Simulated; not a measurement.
# Zr started on a Ca site and Ca started on a Ti site in perovskite CaTiO3, 40 atoms, charge 0, part 3 of 3

PAW. Earlier steps stand in the parts before.

### 4 Single point with r²SCAN

The input, in.yaml:

```yaml
crystal:
  lattice:
    - [7.682614, 0.000000, 0.000000]
    - [0.000000, 7.682614, 0.000000]
    - [0.000000, 0.000000, 7.682614]
  atoms:
    - { symbol: Ca, position: [0.995209, 0.935810, 0.999479] }
    - { symbol: Ca, position: [0.003353, 0.985695, 0.464743] }
    - { symbol: Ca, position: [0.981762, 0.513696, 0.997988] }
    - { symbol: Ca, position: [0.009767, 0.476974, 0.496554] }
    - { symbol: Ca, position: [0.503710, 0.019218, 0.987566] }
    - { symbol: Ca, position: [0.486284, 0.985323, 0.496021] }
    - { symbol: Ca, position: [0.501846, 0.524023, 0.965412] }
    - { symbol: Ca, position: [0.244432, 0.255251, 0.231927] }
    - { symbol: Zr, position: [0.494738, 0.419088, 0.502976] }
    - { symbol: Ti, position: [0.235925, 0.234381, 0.761475] }
    - { symbol: Ti, position: [0.250978, 0.746196, 0.243358] }
    - { symbol: Ti, position: [0.246955, 0.745064, 0.736975] }
    - { symbol: Ti, position: [0.757183, 0.247064, 0.235751] }
    - { symbol: Ti, position: [0.762792, 0.235768, 0.746083] }
    - { symbol: Ti, position: [0.737151, 0.742069, 0.252688] }
    - { symbol: Ti, position: [0.740018, 0.750320, 0.732931] }
    - { symbol: O, position: [0.335129, 0.287313, 0.972162] }
    - { symbol: O, position: [0.220830, 0.223992, 0.519403] }
    - { symbol: O, position: [0.231705, 0.687590, 0.004771] }
    - { symbol: O, position: [0.248310, 0.809723, 0.508848] }
    - { symbol: O, position: [0.706390, 0.296529, 0.000717] }
    - { symbol: O, position: [0.811765, 0.228399, 0.510450] }
    - { symbol: O, position: [0.758609, 0.708232, 0.004804] }
    - { symbol: O, position: [0.739099, 0.817975, 0.502781] }
    - { symbol: O, position: [0.975538, 0.337796, 0.229225] }
    - { symbol: O, position: [0.003531, 0.306591, 0.792174] }
    - { symbol: O, position: [0.990697, 0.706795, 0.272105] }
    - { symbol: O, position: [0.995997, 0.712588, 0.739841] }
    - { symbol: O, position: [0.521408, 0.219518, 0.322713] }
    - { symbol: O, position: [0.513479, 0.213602, 0.693029] }
    - { symbol: O, position: [0.498253, 0.810920, 0.224245] }
    - { symbol: O, position: [0.499208, 0.798074, 0.774801] }
    - { symbol: O, position: [0.192366, 0.978808, 0.214343] }
    - { symbol: O, position: [0.217795, 0.997833, 0.806843] }
    - { symbol: O, position: [0.313399, 0.523432, 0.336805] }
    - { symbol: O, position: [0.310071, 0.509528, 0.696697] }
    - { symbol: O, position: [0.795422, 0.010137, 0.211250] }
    - { symbol: O, position: [0.782617, 0.004692, 0.801467] }
    - { symbol: O, position: [0.682695, 0.515688, 0.321343] }
    - { symbol: O, position: [0.692310, 0.509666, 0.695385] }
  symmetry: { detect: false }
kpoints:
  mp_grid: { grid: [1, 1, 1], shift: [0.25, 0.25, 0.25] }
hamiltonian:
  xc: r2scan
scf:
  occupations: { method: fermi_dirac, width: 0.01 }
output:
  forces: true
  eigenvalues: true
  populations: true
  eigenstates: { kpoints: [[0.25, 0.25, 0.25]], e_range: [-6.0, 6.0], localisation: true }
```

Launch:

```sh
dft run in.yaml --threads 8 --pin off --max-ram 13300MiB --runs-dir r --events-out ev --progress --plain
```

The log of the run:

```text
Pseudopotentials: kind: paw
Functional definition: r2SCAN
  parameter k0 = 0.174
  parameter k1 = 0.065
  parameter a1 = 4.9479
  exchange = r2scan_x(k0 = k0, k1 = k1, a1 = a1)
  correlation = r2scan_c
Crystal: 40 atoms, lattice volume = 453.448 Å³
Basis set: ecut = 500 eV, 11513 PW (Γ), exchange–correlation on 240×240×240 points (64 copies of the dense FFT grid, shifted against one another)
Bands: 200, of which v1, the nominal top of the filled ones, is band 160 counted from 1 (159 counted from 0)
Symmetry: 1 space group operations
k-points: 1
Non-local potential: Ca, projectors of the file, l = 0: 3, l = 1: 2, l = 2: 2
Non-local potential: Zr, projectors of the file, l = 0: 3, l = 1: 2, l = 2: 2, l = 3: 2
Non-local potential: Ti, projectors of the file, l = 0: 3, l = 1: 2, l = 2: 3, l = 3: 1
Non-local potential: O, projectors of the file, l = 0: 2, l = 1: 2, l = 2: 1
PAW form: soft (Blöchl's): semilocal exchange-correlation on the pseudo side does not see the compensation charge
PAW frozen core: Ca, regenerated for the run's functional (the file was generated under x = pbe(κ = 0.804, μ = 0.2195149727645171), c = pbe(β = 0.06672455060314922))
PAW frozen core: Zr, regenerated for the run's functional (the file was generated under x = pbe(κ = 0.804, μ = 0.2195149727645171), c = pbe(β = 0.06672455060314922))
PAW frozen core: Ti, regenerated for the run's functional (the file was generated under x = pbe(κ = 0.804, μ = 0.2195149727645171), c = pbe(β = 0.06672455060314922))
PAW frozen core: O, regenerated for the run's functional (the file was generated under x = pbe(κ = 0.804, μ = 0.2195149727645171), c = pbe(β = 0.06672455060314922))
PAW one-centre angular grid: Ca, 302 points (default); XC on 160 Gauss nodes
PAW one-centre angular grid: Zr, 590 points (default); XC on 160 Gauss nodes
PAW one-centre angular grid: Ti, 590 points (default); XC on 160 Gauss nodes
PAW one-centre angular grid: O, 302 points (default); XC on 160 Gauss nodes
Initial density: superposition of atomic densities (neutral atoms: chi_scale 0, normalization atom), corrected by the library's trained network
Initial wavefunctions: pseudopotential atomic-orbital guess
Functional: x = r2scan, c = r2scan; τ floored in thin density (d = 2e-4 eV/Å³)
SCF iter   1: F=—  HF=-50018.015281 eV  |F-HF|=—  |Δ(HF+E_count)|=         —  Δρ=1.98e-2  dr2=2.20e0  dr2_τ=2.12e0  ethr=1.77e-3  ⟨swp⟩=6.0  Hψ=835  notcnv=0  defer=8
preconditioner: auto → Resta (q_TF=auto, 2.574 Å⁻¹)  ε∞=4.4  [insulator: Δε(μ)=3.850 eV  Ē_g=14.748 eV  σ=0.010 eV  W_gap=1.00  n_scr=122 (ndim 8)  ℏωp=27.4 eV  f_vac=0.008  D(μ)=0.00/eV (n_scr^D=0)  ε∞_Penn≈4.4]
SCF iter   2: F=—  HF=-50018.870035 eV  |F-HF|=—  |Δ(HF+E_count)|=   8.55e-1  Δρ=9.42e-3  dr2=2.24e-1  dr2_τ=1.05e-1  ethr=6.88e-4  ⟨swp⟩=2.0  Hψ=378  notcnv=0  defer=36
SCF iter   3: F=—  HF=-50018.844718 eV  |F-HF|=—  |Δ(HF+E_count)|=   2.53e-2  Δρ=3.61e-3  dr2=3.77e-2  dr2_τ=2.89e-3  ethr=7.01e-5  ⟨swp⟩=2.0  Hψ=240  notcnv=0  defer=36
SCF iter   4: F=—  HF=-50018.841490 eV  |F-HF|=—  |Δ(HF+E_count)|=   3.23e-3  Δρ=1.35e-3  dr2=5.64e-3  dr2_τ=9.39e-4  ethr=1.18e-5  ⟨swp⟩=2.0  Hψ=291  notcnv=0  defer=36
SCF iter   5: F=—  HF=-50018.840891 eV  |F-HF|=—  |Δ(HF+E_count)|=   5.98e-4  Δρ=3.90e-4  dr2=5.67e-4  dr2_τ=8.27e-5  ethr=1.76e-6  ⟨swp⟩=3.0  Hψ=257  notcnv=0  defer=36
SCF iter   6: F=—  HF=-50018.840890 eV  |F-HF|=—  |Δ(HF+E_count)|=   1.15e-6  Δρ=1.46e-4  dr2=9.92e-5  dr2_τ=1.31e-5  ethr=1.77e-7  ⟨swp⟩=2.0  Hψ=300  notcnv=0  defer=36
SCF iter   7: F=—  HF=-50018.840428 eV  |F-HF|=—  |Δ(HF+E_count)|=   4.62e-4  Δρ=6.42e-5  dr2=1.85e-5  dr2_τ=1.74e-6  ethr=3.10e-8  ⟨swp⟩=2.0  Hψ=272  notcnv=0  defer=36
SCF iter   8: F=—  HF=-50018.840429 eV  |F-HF|=—  |Δ(HF+E_count)|=   2.66e-7  Δρ=2.10e-5  dr2=1.85e-6  dr2_τ=3.05e-7  ethr=5.79e-9  ⟨swp⟩=2.0  Hψ=303  notcnv=0  defer=36
SCF iter   9: F=—  HF=-50018.840429 eV  |F-HF|=—  |Δ(HF+E_count)|=   3.62e-7  Δρ=8.24e-6  dr2=3.29e-7  dr2_τ=2.25e-8  ethr=5.79e-10  ⟨swp⟩=2.0  Hψ=236  notcnv=0  defer=36
SCF iter  10: F=-50018.840429 eV  HF=-50018.840429 eV  |F-HF|=5.65e-8  |Δ(HF+E_count)|=   1.41e-8  Δρ=4.05e-6  dr2=7.69e-8  dr2_τ=8.89e-9  ethr=3.13e-11  ⟨swp⟩=13.0  Hψ=993  notcnv=0
SCF 1 converged in 10 iterations: F = -50018.840429 eV  dr2 = 7.69e-8
NSCF: frozen V_eff on 1 k-points
SCF converged after 10 iterations
Free energy (F): -50018.840429 eV
Harris-Foulkes:  -50018.840429 eV  (|F-HF|=5.65e-8)
Internal energy: -50018.840429 eV  (E = F + TS)
E sigma→0 (E₀):  -50018.840429 eV
Fermi energy:    10.375223 eV
--- Per-component energies (eV) ---
  E_band       = -2345.195479
  E_kinetic    = 8751.831812
  E_local      = -19085.872310  (includes V_loc(G=0)·N_el)
  E_nonlocal   = 1729.202334
  E_hartree    = 6949.408267
  E_xc         = -3701.935412
  E_vxc        = -5285.272323  (∫ρ·V_xc dr)
  E_paw        = -21100.634235  (= ΣΔE_a)
  E_vpaw       = -2688.827196  (= ΣTr[D̂ρ^β])
  E_aug_tail   = 0.025335  (compensation charges beyond the density's cutoff)
  E_vtau       = 334.901343  (kinetic-family band-sum trace: ∫τ·v_τ [+ j·A + Jᵃ·Aᵃ] dr)
  E_ewald      = -23556.395374
  E_core_change = -4.470846  (= ΣΔE_core)
  E_smearing   = -0.000000  (= −TS)
  E_closure    = 0.000000  (closes the sum)
  Σ components = -50018.840429   (vs F -50018.840429, Δ=0.00e0)
--- Forces (eV/Å), atoms counted from 1 ---
  atom   1  Ca     0.00901699     0.02273770    -0.00906553
  atom   2  Ca    -0.00249695     0.03877388     0.05087725
  atom   3  Ca     0.02698643    -0.02396111    -0.00972253
  atom   4  Ca     0.01621661     0.04467193     0.03879208
  atom   5  Ca    -0.00333406     0.01952005     0.06404174
  atom   6  Ca    -0.01951071     0.01392094    -0.00911381
  atom   7  Ca    -0.00143929     0.03168865     0.06035928
  atom   8  Ca    -0.00800988    -0.01328369    -0.01225644
  atom   9  Zr    -0.04508283     0.10574335    -0.00344251
  atom  10  Ti     0.01417543     0.02260786    -0.01182801
  atom  11  Ti     0.04299058     0.04250794     0.03682486
  atom  12  Ti     0.03592817     0.02063714    -0.03245846
  atom  13  Ti     0.02978144     0.00651626     0.01699572
  atom  14  Ti     0.01942541    -0.01612515     0.01454924
  atom  15  Ti    -0.01570392    -0.00213419     0.02627263
  atom  16  Ti     0.00840864     0.01407337    -0.01445599
  atom  17  O     -0.08720685    -0.02010531    -0.05171498
  atom  18  O     -0.01703359    -0.04413192     0.07576922
  atom  19  O      0.01511036     0.00069955     0.01310168
  atom  20  O     -0.00310314    -0.03356416     0.03813045
  atom  21  O      0.02148096    -0.00721711    -0.00306959
  atom  22  O     -0.01981702    -0.01791018     0.03697796
  atom  23  O     -0.03884498     0.01613079     0.00378567
  atom  24  O     -0.00730642    -0.02255012     0.01964768
  atom  25  O     -0.06968122    -0.08628374    -0.03251782
  atom  26  O     -0.00270964    -0.04150793    -0.00029141
  atom  27  O     -0.01398648    -0.00259726    -0.00981661
  atom  28  O     -0.01825673    -0.01374703    -0.03228935
  atom  29  O      0.04900495    -0.02357752    -0.11556438
  atom  30  O      0.04726718    -0.02256155     0.05045710
  atom  31  O      0.00318312    -0.00648651    -0.00406378
  atom  32  O      0.00697485    -0.02183552    -0.03591932
  atom  33  O      0.05948704    -0.06205130    -0.02245634
  atom  34  O     -0.01201543     0.00592708    -0.00541282
  atom  35  O     -0.04312224     0.01463953    -0.09136200
  atom  36  O     -0.05056520     0.00949897     0.04569752
  atom  37  O     -0.02089306     0.01548132    -0.00141797
  atom  38  O      0.00191463     0.01499925    -0.03673476
  atom  39  O      0.04918480     0.01351900    -0.07845175
  atom  40  O      0.04365754     0.00726012     0.03115854
  max |Σ_I F_I| component: 7.66e-5 eV/Å
--- Band table (eV) ---
  k-point 0: bands = ["-49.7503", "-49.5994", "-49.5679", "-49.5355", "-49.2867", "-49.1559", "-49.0347", "-40.2083", "-30.9279", "-30.6827", "-30.5457", "-30.3972", "-30.2696", "-30.1864", "-30.1217", "-28.8513", "-25.0179", "-24.9775", "-24.9650", "-24.8436", "-24.8370", "-24.8301", "-24.8271", "-24.7935", "-24.7888", "-24.7869", "-24.7640", "-24.7533", "-24.5513", "-24.5146", "-24.5061", "-24.4398", "-24.4361", "-24.4034", "-24.3548", "-24.3206", "-24.2844", "-17.7603", "-17.7407", "-17.6762", "-11.3156", "-11.2545", "-11.2433", "-11.1661", "-11.0920", "-11.0650", "-11.0130", "-10.9842", "-10.9597", "-10.8967", "-10.8549", "-10.7837", "-10.7592", "-10.7332", "-10.7157", "-10.6818", "-10.6199", "-10.5870", "-10.5742", "-10.5225", "-10.4837", "-9.7891", "-9.7314", "-9.6701", "-9.0180", "-8.6898", "-8.6034", "-8.5347", "-8.4664", "-8.4346", "-8.3822", "-8.3212", "-8.2661", "-8.2324", "-8.1908", "-8.1200", "-8.0615", "-8.0110", "-7.9786", "-7.9193", "-7.8756", "-7.7920", "-7.7410", "-7.7168", "-7.6396", "-7.0531", "-6.9412", "-6.7507", "4.4840", "4.5321", "4.6043", "4.6332", "4.7180", "4.7621", "4.8432", "4.8830", "4.9165", "4.9963", "5.1124", "5.1593", "5.1755", "5.2487", "5.2589", "5.3399", "5.4925", "5.5231", "5.5713", "5.6273", "5.6846", "5.7807", "5.7904", "5.8314", "5.9194", "5.9453", "6.0055", "6.0432", "6.0998", "6.1736", "6.2452", "6.2892", "6.3462", "6.3630", "6.4283", "6.4689", "6.5942", "6.6396", "6.7979", "6.8998", "6.9790", "7.0388", "7.1086", "7.1612", "7.2422", "7.3131", "7.4161", "7.4509", "7.5166", "7.5941", "7.6169", "7.6747", "7.7365", "7.8064", "7.8327", "7.8753", "7.9113", "7.9412", "7.9726", "8.0636", "8.0954", "8.1313", "8.1598", "8.2110", "8.2932", "8.3355", "8.3928", "8.4412", "8.5201", "8.5603", "8.6167", "8.6964", "12.0541", "12.1586", "12.3199", "12.5849", "12.7036", "12.7286", "12.7931", "12.8610", "12.9059", "12.9933", "13.0419", "13.1129", "13.2838", "13.3235", "13.3548", "13.4105", "13.5017", "13.5578", "13.6149", "13.6687", "13.7870", "14.1173", "14.5924", "14.6644", "14.7560", "14.8284", "14.9431", "15.0993", "15.1910", "15.2652", "15.5100", "15.5830", "15.8954", "16.0195", "16.1307", "16.1856", "16.2630", "16.3362", "16.4084", "16.4399"]
--- Löwdin populations: 40 sites ---
  site symbol       q [e]
     0     Ca      8.2772
     1     Ca      8.2786
     2     Ca      8.2804
     3     Ca      8.2790
     4     Ca      8.2778
     5     Ca      8.2776
     6     Ca      8.2800
     7     Ca      8.2860
     8     Zr     10.5351
     9     Ti     10.7027
    10     Ti     10.6812
    11     Ti     10.6776
    12     Ti     10.6906
    13     Ti     10.6773
    14     Ti     10.6666
    15     Ti     10.6710
    16      O      7.0429
    17      O      6.9948
    18      O      6.9507
    19      O      6.8750
    20      O      6.9093
    21      O      6.8805
    22      O      6.9771
    23      O      6.8545
    24      O      7.0157
    25      O      6.8833
    26      O      6.9528
    27      O      6.9183
    28      O      6.9114
    29      O      6.8629
    30      O      6.8933
    31      O      6.9102
    32      O      7.0446
    33      O      6.8824
    34      O      6.8556
    35      O      6.8162
    36      O      6.9080
    37      O      6.8610
    38      O      6.7580
    39      O      6.8340
  spilling = 0.008340 (of n_electrons = 320.000000)
```

Wall time 19 s (8 threads of AMD EPYC 7R43, shared host); peak memory 1.8 GiB.

Top filled level 8.696 eV, lowest empty level 12.054 eV: 3.36 eV apart at the single k point (¼, ¼, ¼).

Frontier states and how far they spread:

```csv
level (eV),spin,filling,atoms sharing it,main element,its share,largest atom
-0.26,both,2.00,20.8,O,0.94,–
-0.18,both,2.00,16.3,O,0.94,O27 (0.12)
-0.14,both,2.00,14.1,O,0.93,O33 (0.18)
-0.08,both,2.00,14.4,O,0.93,O27 (0.13)
0.00,both,2.00,12.1,O,0.93,O17 (0.17)
3.36,both,0.00,6.8,Ti,0.77,Ti16 (0.24)
3.46,both,0.00,5.9,Ti,0.77,Ti16 (0.32)
3.62,both,0.00,6.0,Ti,0.75,Ti16 (0.29)
```

The largest force by r²SCAN is 0.13 eV/Å, on O29: the geometry is not this level's minimum.

### 5 Results

This closing draws on all 3 parts.

```
             level                     time  top filled to lowest empty (eV)
PBEsol, relaxation     65 s (8 CPU threads)                             2.96
             HSE06  1.8 min (8 CPU threads)                             4.60
            r²SCAN     19 s (8 CPU threads)                             3.36
```

| quantity | value |
| --- | --- |
| relaxation | 15 recorded steps, 12.08 eV gained |
| largest shift | 0.87 Å (O35) |

**Reading.** The relaxation lowers the energy by 12.08 eV; the largest shift is 0.87 Å (O35). At the same k points, PBEsol gives a spacing 1.63 eV smaller and r²SCAN gives a spacing 1.24 eV smaller than the 4.60 eV of HSE06. In a defect cell this spacing can involve defect levels, so it need not be the gap. Exact exchange costs time: HSE06 ran about 5.6 times as long as r²SCAN on the same kind of device.
